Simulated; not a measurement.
# LaGa2 (101): surface energy and levels, part 3 of 3

The task, for LaGa2: cut the (101) surface, relax it and get its surface energy and levels.

DFT PBE, scalar-relativistic, plane waves, PAW. Earlier steps stand in the parts before.

## 7. All atoms of the slab relaxed

The input, input.yaml:

```yaml
crystal:
  lattice:
    - [4.3323827868, 0.0, 0.0]
    - [-2.1661913934, 5.8282810844, 0.0]
    - [0.0, 0.0, 24.5704358003]
  atoms:
    - { symbol: Ga, position: [0.4226723055, 0.845344611, 0.3052448911] }
    - { symbol: La, position: [0.7072067666, 0.4144135332, 0.324720402] }
    - { symbol: Ga, position: [0.9917412277, 0.9834824555, 0.3441959129] }
    - { symbol: Ga, position: [0.1298790721, 0.2597581443, 0.4220979564] }
    - { symbol: La, position: [0.4144135332, 0.8288270665, 0.4415734673] }
    - { symbol: Ga, position: [0.6989479944, 0.3978959887, 0.4610489782] }
    - { symbol: Ga, position: [0.8370858388, 0.6741716775, 0.5389510218] }
    - { symbol: La, position: [0.1216202999, 0.2432405997, 0.5584265327] }
    - { symbol: Ga, position: [0.406154761, 0.812309522, 0.5779020436] }
    - { symbol: Ga, position: [0.5442926054, 0.0885852108, 0.6558040871] }
    - { symbol: La, position: [0.8288270665, 0.657654133, 0.675279598] }
    - { symbol: Ga, position: [0.1133615276, 0.2267230552, 0.6947551089] }
basis:
  ecutwfc: 420
kpoints:
  mp_grid: { grid: [9, 6, 1] }
hamiltonian:
  xc: pbe
scf:
  occupations: { method: gaussian, width: 0.1 }
output:
  forces: true
  eigenvalues: true
  write_density: true
  write_potential: true
  elf: true
  volumetric_format: npy
relax:
  adjacent_minimum: "off"
  f_tol: 0.02
  max_steps: 60
efield:
  axis: 3
  dipole_correction: true
  ramp_width: 0.04
```

Command:

```
> dft run input.yaml --threads 2 --pin off --max-ram 5632MiB --backend cpu --events-out ev --progress --plain --runs-dir out
```

Standard output:

```text
Warning: crystal.symmetry: narrowed to the stabiliser of the k-point mesh — unitary ops 2 → 1; excluded 1 operation that carries a point of the 9×6×1 mesh (shift [0, 0, 0]) off the mesh (the run samples exactly the mesh kpoints.mp_grid names, as under crystal.symmetry.detect: false, and its converged state has the mesh's symmetry, not the crystal's; ε∞, the Born charges and the force constants of a linear response (`dielectric:` by the response, `phonons.method: dfpt`) are averaged over those of the crystal's operations that the state keeps within a tolerance, where `mesh_tensors`, `unaveraged_element` or `gamma_mean_max_change_ev_ang2` stands beside them; a row that `dielectric.field_direction` solves alone is averaged likewise, with nothing beside; a Γ-centred mesh of equal divisions is mapped onto itself by every operation and keeps the whole group, as does a half-shifted one under kpoints.further_shifts: images)
Warning: RAYON_NUM_THREADS=2 ignored (pool sized by the plan → 2); use --threads N
[... 9 set-up lines as earlier in the session ...]
Crystal: 12 atoms, lattice volume = 620.412 Å³
Basis set: ecut = 420 eV, 12179 PW (Γ), exchange–correlation on 60×90×360 points (8 copies of the dense FFT grid, shifted against one another)
Bands: 89, of which v1, the nominal top of the filled ones, is band 74 counted from 1 (73 counted from 0)
[... 1 set-up line as earlier in the session ...]
k-points: 28 of 54 (time reversal used)
[... 8 set-up lines as earlier in the session ...]
SCF iter   1: F=—  HF=-55269.992271 eV  |F-HF|=—  |Δ(HF+E_count)|=         —  Δρ=2.21e-3  dr2=5.90e-2  ethr=1.77e-3  p=-0.000 e·Å  D=-4.60e-12 V/Å  ΔV_dip=0.00 eV  dr2_dipole=3.17e-7  V_vac-E_F(+/−)=3.58/3.58 eV  ⟨swp⟩=6.2  Hψ=10053  notcnv=0
efield: sawtooth ramp at fractional position 0.9800 (placed from the atoms, in the widest stretch of the axis that holds none; the zero of the levels goes with the place), width 0.0400; the density the first Hamiltonian is built on has a dipole p = -0.000 e·Å; the dipole correction subtracts the counter field D = -4.60e-12 V/Å, which shifts the + side's vacuum level by +0.00 eV against the − side's; the planar-averaged density in the ramp window peaks in size at 3.1e-5 e/Å³
preconditioner: auto → LDOS  [metal: Δε(μ)=0.026 eV  Ē_g=13.068 eV  σ=0.100 eV  W_gap=0.14  n_scr=90 (ndim 8)  ℏωp=17.6 eV  f_vac=0.480  D(μ)=5.72/eV (n_scr^D=20)  β→1.0]
SCF iter   2: F=—  HF=-55269.978543 eV  |F-HF|=—  |Δ(HF+E_count)|=   1.37e-2  Δρ=1.24e-3  dr2=1.86e-2  ethr=3.99e-5  p=0.000 e·Å  D=1.01e-6 V/Å  ΔV_dip=-0.00 eV  dr2_dipole=2.93e-7  V_vac-E_F(+/−)=3.61/3.61 eV  ⟨swp⟩=2.8  Hψ=5289  notcnv=0  defer=221
SCF iter   3: F=—  HF=-55269.975524 eV  |F-HF|=—  |Δ(HF+E_count)|=   3.02e-3  Δρ=5.25e-4  dr2=3.21e-3  ethr=1.26e-5  p=0.000 e·Å  D=4.29e-6 V/Å  ΔV_dip=-0.00 eV  dr2_dipole=3.20e-8  V_vac-E_F(+/−)=3.60/3.60 eV  ⟨swp⟩=2.2  Hψ=4554  notcnv=0  defer=221
SCF iter   4: F=—  HF=-55269.974659 eV  |F-HF|=—  |Δ(HF+E_count)|=   8.66e-4  Δρ=1.81e-4  dr2=3.14e-4  ethr=2.17e-6  p=0.000 e·Å  D=1.88e-6 V/Å  ΔV_dip=-0.00 eV  dr2_dipole=5.98e-9  V_vac-E_F(+/−)=3.60/3.60 eV  ⟨swp⟩=2.0  Hψ=4455  notcnv=0  defer=131
SCF iter   5: F=—  HF=-55269.974580 eV  |F-HF|=—  |Δ(HF+E_count)|=   7.82e-5  Δρ=6.33e-5  dr2=4.25e-5  ethr=2.12e-7  p=0.000 e·Å  D=5.98e-7 V/Å  ΔV_dip=-0.00 eV  dr2_dipole=5.65e-10  V_vac-E_F(+/−)=3.61/3.61 eV  ⟨swp⟩=2.0  Hψ=4346  notcnv=0  defer=131
SCF iter   6: F=-55269.974578 eV  HF=-55269.974579 eV  |F-HF|=5.73e-7  |Δ(HF+E_count)|=   1.40e-6  Δρ=1.80e-5  dr2=5.30e-6  ethr=6.76e-9  p=0.000 e·Å  D=2.62e-7 V/Å  ΔV_dip=-0.00 eV  dr2_dipole=6.96e-12  V_vac-E_F(+/−)=3.61/3.61 eV  ⟨swp⟩=26.0  Hψ=30673  notcnv=0
SCF 1 converged in 6 iterations: F = -55269.974578 eV  dr2 = 5.30e-6
relax step   1: F+E_penalty+E_count = -55269.97457837 eV  Δ(F+E_penalty+E_count) = +0.000e0 eV  max|allowed force component| = 6.298e-1 eV/Å  Δτ_max = 0.0000 Å  (6 SCF iters, dr2 threshold 1.00e-5 eV, accepted)
[... 12 lines left out ...]
relax step   2: F+E_penalty+E_count = -55270.17601862 eV  Δ(F+E_penalty+E_count) = -2.014e-1 eV  max|allowed force component| = 2.681e-1 eV/Å  Δτ_max = 0.1941 Å  (6 SCF iters, dr2 threshold 2.48e-5 eV, accepted)
[... 11 lines left out ...]
relax step   3: F+E_penalty+E_count = -55270.22569819 eV  Δ(F+E_penalty+E_count) = -4.968e-2 eV  max|allowed force component| = 9.776e-2 eV/Å  Δτ_max = 0.1905 Å  (7 SCF iters, dr2 threshold 4.49e-6 eV, accepted)
[... 9 lines left out ...]
relax step   4: F+E_penalty+E_count = -55270.23101839 eV  Δ(F+E_penalty+E_count) = -5.320e-3 eV  max|allowed force component| = 3.745e-2 eV/Å  Δτ_max = 0.0494 Å  (6 SCF iters, dr2 threshold 1.27e-6 eV, accepted)
[... 10 lines left out ...]
relax step   5: F+E_penalty+E_count = -55270.23289285 eV  Δ(F+E_penalty+E_count) = -1.874e-3 eV  max|allowed force component| = 2.126e-2 eV/Å  Δτ_max = 0.0311 Å  (7 SCF iters, accepted)
[... 9 lines left out ...]
relax step   6: F+E_penalty+E_count = -55270.23342348 eV  Δ(F+E_penalty+E_count) = -5.306e-4 eV  max|allowed force component| = 6.256e-3 eV/Å  Δτ_max = 0.0073 Å  (6 SCF iters, accepted)
WARN: The output density's exchange-correlation potential varies sharply where the density is thin. Do not read a vacuum level from v_tot or v_xc, or from such a field of the output density. On a cell that repeats whose density bears no net charge and no dipole along the vacuum's axis use v_es (v_loc + v_h of the components); under efield.dipole_correction with no amplitude use v_es + v_field, which holds any external_charges[].barrier, or the levels of the report's work_function block, which leave it out; under a non-zero efield.amplitude the vacuum is tilted and has no level; on a cell that repeats and bears such a dipole with no correction it is tilted too, and efield.dipole_correction with no amplitude gives each side of its ramp a level where efield: is served; in a cell that repeats whose density bears a net charge (total_charge, or a fill off its count) it is curved and has none; of a slab under crystal.periodic whose density bears no net charge use v_es, which has a level on each side, short of where the two are joined; of another it falls or rises all the way out and has none; of a slab beside external_charges read slab_vacuum_level instead, which it has where they leave it neutral. The grid or the basis barely resolves most such structure, and the values can differ between equally converged runs; as a rule a tighter scf.convergence.dr2_threshold does not remove it. Where the density itself ripples (under the LDA too) a higher basis.ecutwfc lessens it. The files hold the spikes' plane waves up to the density's cutoff. Files: v_tot_of_output_density and the like, and their columns of v_z.tsv (output.write_potential); v_xc_of_output_density and the like, and their columns of v_comp_z.tsv (output.write_potential_components). Measured: with its Gaussian average of σ = 0.25 Å subtracted twice, the exchange-correlation potential is over 0.1 eV at 1021 of the grid points where the equally averaged density (valence and model cores) is under 1e-3 e/Å³, and 0.412 eV at the most among them, at an averaged density of 6.4e-8 e/Å³. See output.write_potential in the manual, Limitations
SCF converged after 6 iterations
Free energy (F): -55270.233423 eV
Harris-Foulkes:  -55270.233423 eV  (|F-HF|=6.46e-9)
Internal energy: -55270.203147 eV  (E = F + TS)
E sigma→0 (E₀):  -55270.218285 eV
Entropy (-TS):   -0.030277 eV (-2.523 meV/atom)
Fermi energy:    2.967977 eV
Dipole field:    D = -0.000000 V/Å  (p = -0.000000 e·Å, saw-weighted, corrected)
Work function:   Φ+ = 3.6092 eV   Φ− = 3.6092 eV
Levels:          The Fermi level and band energies are counted from a zero that moves with the ramp; work functions are not
--- Per-component energies (eV) ---
  E_band       = -1469.834971
  E_kinetic    = 1687.609029
  E_local      = -113761.627852  (includes V_loc(G=0)·N_el)
  E_nonlocal   = 3757.667886
  E_hartree    = 55703.353195
  E_xc         = -1110.810050
  E_vxc        = -1054.246031  (∫ρ·V_xc dr)
  E_paw        = -37553.541786  (= ΣΔE_a)
  E_vpaw       = -3505.960031  (= ΣTr[D̂ρ^β])
  E_aug_tail   = -0.000894  (compensation charges beyond the density's cutoff)
  E_efield     = 0.000000  (sawtooth field / dipole correction)
  E_vefield    = -0.000000  (∫n·V_field dr)
  E_ewald      = 36007.147324
  E_smearing   = -0.030277  (= −TS)
  E_closure    = 0.000000  (closes the sum)
  Σ components = -55270.233423   (vs F -55270.233423, Δ=0.00e0)
--- Forces (eV/Å), atoms counted from 1 ---
  atom   1  Ga    -0.00010698    -0.00139646    -0.00294054
  atom   2  La    -0.00004826     0.00262553     0.00061162
  atom   3  Ga     0.00003739    -0.00506877    -0.00059990
  atom   4  Ga     0.00001581     0.00018168     0.00010707
  atom   5  La    -0.00010260     0.00349240    -0.00591854
  atom   6  Ga     0.00004757    -0.00625560     0.00167966
  atom   7  Ga    -0.00004746     0.00625254    -0.00167839
  atom   8  La     0.00010258    -0.00348618     0.00591620
  atom   9  Ga    -0.00001568    -0.00018524    -0.00010542
  atom  10  Ga    -0.00003728     0.00506691     0.00060011
  atom  11  La     0.00004800    -0.00262476    -0.00061326
  atom  12  Ga     0.00010695     0.00139768     0.00294159
  max |Σ_I F_I| component: 2.74e-7 eV/Å
--- Band table (eV; the first three rows and the last of 28) ---
  k-point 0: bands = ["-29.9809", "-29.9809", "-29.5865", "-29.5652", "-13.7928", "-13.7904", "-13.6991", "-13.6960", "-13.5498", "-13.5495", "-13.4330", "-13.3924", "-13.3526", "-13.2119", "-13.2044", "-13.1513", "-11.5922", "-11.5856", "-11.5195", "-11.5026", "-11.4943", "-11.4708", "-11.4541", "-11.4448", "-11.4298", "-11.4224", "-11.4224", "-11.4203", "-11.4137", "-11.4103", "-11.3638", "-11.3617", "-11.3527", "-11.3454", "-11.2926", "-11.2883", "-11.2882", "-11.2747", "-11.2323", "-11.2304", "-11.2093", "-11.2034", "-11.1962", "-11.1864", "-11.1732", "-11.1708", "-11.1554", "-11.1526", "-11.1460", "-11.1455", "-11.1388", "-11.1372", "-11.0946", "-11.0818", "-11.0741", "-11.0682", "-5.6902", "-5.0491", "-4.4057", "-4.0981", "-1.4258", "-0.5743", "0.3014", "1.1992", "1.2815", "1.5154", "1.7121", "1.8630", "2.1478", "2.3039", "2.3457", "2.4046", "2.5409", "2.7164", "3.1360", "3.4472", "3.4653", "4.0164", "4.3305", "4.4165", "4.4356", "4.5673", "4.5946", "4.5980", "4.6056", "4.6062", "4.6344", "4.6730", "4.6767"]
[... 3 lines left out ...]
--- Relaxed structure (6 steps of the walk, 6 accepted, 0 SCFs on fresh bases) ---
  F+E_penalty+E_count = -55270.23342348 eV   max|allowed force component| = 6.256e-3 eV/Å
  atoms:
    - { symbol: Ga, position: [0.3932481714095803, 0.7862706184684016, 0.3127421617670164] }
    - { symbol: La, position: [0.701824008211836, 0.40379741515374407, 0.32545574091429563] }
    - { symbol: Ga, position: [0.983464146202055, 0.9667220880144882, 0.3445340235581893] }
    - { symbol: Ga, position: [0.13637401555109893, 0.2727938616994493, 0.41883766560323277] }
    - { symbol: La, position: [0.41843279111125165, 0.8365591231261145, 0.44403493256158383] }
    - { symbol: Ga, position: [0.6972902118725013, 0.39472835497653447, 0.46182820215407117] }
    - { symbol: Ga, position: [0.8387436425017514, 0.6773393783496483, 0.5381717878123455] }
    - { symbol: La, position: [0.11760092599489878, 0.2355083312440743, 0.5559650813644345] }
    - { symbol: Ga, position: [0.3996598704420238, 0.7992739278151988, 0.5811623170939366] }
    - { symbol: Ga, position: [0.5525697400448615, 0.10534567470946513, 0.6554659672424218] }
    - { symbol: La, position: [0.834209815283363, 0.6682701941462229, 0.6745442743489377] }
    - { symbol: Ga, position: [0.1427856600747779, 0.2857970296966578, 0.6872578455795344] }
```

It took 15 min on 2 threads of Arm Neoverse V1, shared host; peak memory 1.7 GiB.

The steps of the relaxation:

```csv
step,E - E(step 1) (eV/cell),largest force component (eV/Å)
1,0.0000,0.6298
2,-0.2014,0.2681
3,-0.2511,0.0978
4,-0.2564,0.0375
5,-0.2583,0.0213
6,-0.2588,0.0063
```

Step 1 is the start.

From the log: work function 3.61 eV.

Plane-averaged electrostatic potential energy of an electron across the slab, counted from the Fermi level:

z (Å), V (eV) and a bar:
```
     1.91       3.61 ##############################
     2.46       3.61 ##############################
     2.73       3.61 ##############################
     3.28       3.61 ##############################
     3.55       3.61 ##############################
     4.10       3.60 ##############################
     4.37       3.59 ##############################
     4.91       3.55 ##############################
     5.19       3.51 ##############################
     5.73       3.29 #############################
     6.28       2.58 ############################
     6.55       1.75 ##########################
     7.10      -2.55 ################
     7.37      -5.85 #########
     7.92      -9.73 
     8.19      -9.69 
     8.74      -4.88 ###########
     9.01      -2.00 #################
     9.56      -0.31 #####################
     9.83      -1.76 ##################
    10.37      -6.86 ######
    10.92      -8.96 ##
    11.19      -8.16 ####
    11.74      -3.56 ##############
    12.01      -1.25 ###################
    12.56      -1.25 ###################
    12.83      -3.56 ##############
    13.38      -8.16 ####
    13.65      -8.96 ##
    14.20      -6.86 ######
    14.74      -1.76 ##################
    15.02      -0.31 #####################
    15.56      -2.00 #################
    15.83      -4.88 ###########
    16.38      -9.69 
    16.65      -9.73 
    17.20      -5.85 #########
    17.47      -2.55 ################
    18.02       1.75 ##########################
    18.29       2.58 ############################
    18.84       3.29 #############################
    19.38       3.51 ##############################
    19.66       3.55 ##############################
    20.20       3.59 ##############################
    20.48       3.60 ##############################
    21.02       3.61 ##############################
    21.29       3.61 ##############################
    21.84       3.61 ##############################
    22.11       3.61 ##############################
    22.66       3.61 ##############################
```

The maps below are laid out on this run's own conventional cell (a, b, c = 11.657, 4.332, 24.570 Å).

Density in a lattice plane of the grid's cell (edges 11.66 and 24.57 Å, at 0.000 of the third edge), which holds Ga and La.

Values in e/Å³, 12 rows by 6 columns:
```
 0.00  0.00  0.00  0.00  0.00  0.00
 0.00  0.00  0.00  0.00  0.00  0.00
 0.01  0.06  0.01  0.01  0.01  0.01
 0.10  2.83  0.07  1.25  0.17  1.41
 0.11  1.11  0.72  0.24  0.06  0.28
 0.08  0.14  0.08  0.09  0.35  0.43
 0.14 12.34  0.37  0.41  0.24  0.07
16.03  0.08  0.55  0.17  1.62  0.15
 0.01  0.01  0.05  0.02  0.01  0.01
 0.00  0.00  0.00  0.00  0.00  0.00
 0.00  0.00  0.00  0.00  0.00  0.00
 0.00  0.00  0.00  0.00  0.00  0.00
```
Columns run along the first of these edges and rows up along the second, over one cell in 6 and 12 even steps from the bottom left corner. Atoms in the plane (fractional): Ga at (0.39, 0.31), La at (0.70, 0.33), Ga at (0.98, 0.34), Ga at (0.14, 0.42), La at (0.42, 0.44), Ga at (0.70, 0.46), Ga at (0.84, 0.54), La at (0.12, 0.56), Ga at (0.40, 0.58), Ga at (0.55, 0.66), La at (0.83, 0.67), Ga at (0.14, 0.69).

ELF in the same plane.

Values, 12 rows by 6 columns:
```
0.00 0.00 0.00 0.00 0.00 0.00
0.00 0.04 0.01 0.01 0.00 0.00
0.14 0.63 0.26 0.33 0.09 0.03
0.28 0.15 0.21 0.21 0.37 0.06
0.08 0.82 0.27 0.42 0.23 0.35
0.22 0.11 0.07 0.10 0.34 0.32
0.50 0.03 0.49 0.55 0.35 0.32
0.04 0.26 0.30 0.41 0.50 0.14
0.28 0.11 0.74 0.25 0.02 0.05
0.01 0.00 0.05 0.01 0.00 0.00
0.00 0.00 0.00 0.00 0.00 0.00
0.00 0.00 0.00 0.00 0.00 0.00
```
Columns run along the first of these edges and rows up along the second, over one cell in 6 and 12 even steps from the bottom left corner. Atoms in the plane (fractional): Ga at (0.39, 0.31), La at (0.70, 0.33), Ga at (0.98, 0.34), Ga at (0.14, 0.42), La at (0.42, 0.44), Ga at (0.70, 0.46), Ga at (0.84, 0.54), La at (0.12, 0.56), Ga at (0.40, 0.58), Ga at (0.55, 0.66), La at (0.83, 0.67), Ga at (0.14, 0.69).

Both are smooth fields of the valence electrons: close to the nuclei they are not physical.

Outside the cores ELF peaks at 0.82 outside the outer layer, 1.7 Å from Ga; 0.82 beside Ga, off the lines to its neighbours, 1.7 Å from Ga; 0.59 between the atoms, 1.4 Å from Ga.

## 8. A run with other settings

The input, input.yaml:

```yaml
crystal:
  lattice:
    - [2.29259733, 0.0, 0.0]
    - [-1.14629866, 3.0841923, 0.0]
    - [0.0, 0.0, 13.00210951]
  atoms:
    - { symbol: Ga, position: [0.3932481714, 0.7862706185, 0.3127421618] }
    - { symbol: La, position: [0.7018240082, 0.4037974152, 0.3254557409] }
    - { symbol: Ga, position: [0.9834641462, 0.966722088, 0.3445340236] }
    - { symbol: Ga, position: [0.1363740156, 0.2727938617, 0.4188376656] }
    - { symbol: La, position: [0.4184327911, 0.8365591231, 0.4440349326] }
    - { symbol: Ga, position: [0.6972902119, 0.394728355, 0.4618282022] }
    - { symbol: Ga, position: [0.8387436425, 0.6773393783, 0.5381717878] }
    - { symbol: La, position: [0.117600926, 0.2355083312, 0.5559650814] }
    - { symbol: Ga, position: [0.3996598704, 0.7992739278, 0.5811623171] }
    - { symbol: Ga, position: [0.55256974, 0.1053456747, 0.6554659672] }
    - { symbol: La, position: [0.8342098153, 0.6682701941, 0.6745442743] }
    - { symbol: Ga, position: [0.1427856601, 0.2857970297, 0.6872578456] }
basis:
  ecutwfc: 420
kpoints:
  mp_grid: { grid: [9, 6, 1] }
hamiltonian:
  xc: pbe
scf:
  occupations: { method: gaussian, width: 0.1 }
  max_iter: 100
output:
  forces: true
  eigenvalues: true
efield:
  axis: 3
  dipole_correction: true
  ramp_width: 0.04
```

Command:

```
> dft run input.yaml --threads 2 --pin off --max-ram 5632MiB --backend cpu --events-out ev --progress --plain --runs-dir out
```

Standard output (excerpt; [...] marks lines left out):

```text
Warning: RAYON_NUM_THREADS=2 ignored (pool sized by the plan → 2); use --threads N
[...]
[... 4 set-up lines as earlier in the session ...]
[...]
Crystal: 12 atoms, lattice volume = 91.935 Å³
Basis set: ecut = 420 eV, 1799 PW (Γ), exchange–correlation on 32×48×180 points (8 copies of the dense FFT grid, shifted against one another)
[...]
WARN: efield: at this solve's end the planar-averaged density reaches 2.56e-3 e/Å³ inside the ramp window [0.9031, 0.0969] (bound 1e-5 e/Å³); the window's nearer edge stands 2.81 Å from this solve's nearest atom along the axis. Its work functions, free energy, forces, stress, dipole, [...]
Vacuum region:   at the solve's end the planar-averaged density reaches 2.56e-3 e/Å³ inside the ramp window [0.9031, 0.0969] (bound 1e-5 e/Å³)
[...]
--- Forces (eV/Å), atoms counted from 1 ---
  atom   1  Ga    -0.08971754   -13.16705261  -128.72205518
  atom   2  La     0.10347112   -30.40840138  -116.48993402
  atom   3  Ga     0.02190990    18.42597307   -49.61602555
  atom   4  Ga    -0.09210859    -3.82126122    -1.73167048
  atom   5  La     0.02381969     6.85370410     9.71752019
  atom   6  Ga     0.05297040     2.66189005    -0.01328079
  atom   7  Ga    -0.05296566    -2.66220130     0.01342822
  atom   8  La    -0.02381948    -6.85315351    -9.71777609
[...]
--- Band table (eV; the first three rows and the last of 28) ---
[...]
```

It took 4.6 min on 2 threads of Arm Neoverse V1, shared host; peak memory 0.53 GiB.

## 9. Checking the result

The run converged and reported no error, with warnings (vacuum below fermi, vacuum density over bound). It gives a largest force of 129.4 eV/Å, far from the sound run.

Lengths in ångström are taken as bohr, or scaled as if they were, so every distance is 0.53 of its value. The shortest distance in the input is 1.32 Å, between atoms 6 (Ga) and 7 (Ga).

Remedy: remove the wrong conversion.

| run | ending | energy change | gap (eV) | force (eV/Å) | cycles | time |
| --- | --- | --- | --- | --- | --- | --- |
| step 7 | converged | 0 | 0.00 | 0.01 | - | 15 min |
| altered | converged | +69.75 eV/atom | 0.00 | 129.39 | 22 | 4.6 min |

Changing the structure moves the energy by +69.75 eV/atom, and the largest force goes from 0.01 to 129.39 eV/Å.

## 10. What the (101) slab gives

γ = (E_slab − N E_bulk) / (2A); here N = 12 and A = 25.25 Å².

|  | as cut | relaxed |
| --- | --- | --- |
| surface energy, mean of both faces | 0.96 J/m² | 0.87 J/m² |
| work function | 3.61 eV | 3.61 eV |
| dipole along +c (e·Å/cell) | 0.000 | 0.000 |

Spacings of the planes, from the bottom up:

| plane | atoms | spacing to the next, as cut (Å) | relaxed (Å) | change (%) | rumpling (Å) |
| --- | --- | --- | --- | --- | --- |
| 1 | Ga | 0.479 | 0.312 | -34.7 | 0.000 |
| 2 | La | 0.479 | 0.469 | -2.0 | 0.000 |
| 3 | Ga | 1.914 | 1.826 | -4.6 | 0.000 |
| 4 | Ga | 0.479 | 0.619 | +29.4 | 0.000 |
| 5 | La | 0.479 | 0.437 | -8.6 | 0.000 |
| 6 | Ga | 1.914 | 1.876 | -2.0 | 0.000 |
| 7 | Ga | 0.479 | 0.437 | -8.6 | 0.000 |
| 8 | La | 0.479 | 0.619 | +29.4 | 0.000 |
| 9 | Ga | 1.914 | 1.826 | -4.6 | 0.000 |
| 10 | Ga | 0.479 | 0.469 | -2.0 | 0.000 |
| 11 | La | 0.479 | 0.312 | -34.7 | 0.000 |
| 12 | Ga |  |  |  | 0.000 |

## 11. Results

The summary covers parts 1 to 3.

```
                                 quantity      value
surface energy, (101), cut with Ga on top  0.87 J/m²
 work function, (101), cut with Ga on top    3.61 eV
```

**Reading.** The outermost spacing of (101) contracts by 34.7 %, and relaxation gains 0.082 J/m² a face. Inner planes relax by over 3 % too, so the slab is too thin to hold a bulk-like region. The runs treat La without spin-orbit coupling.
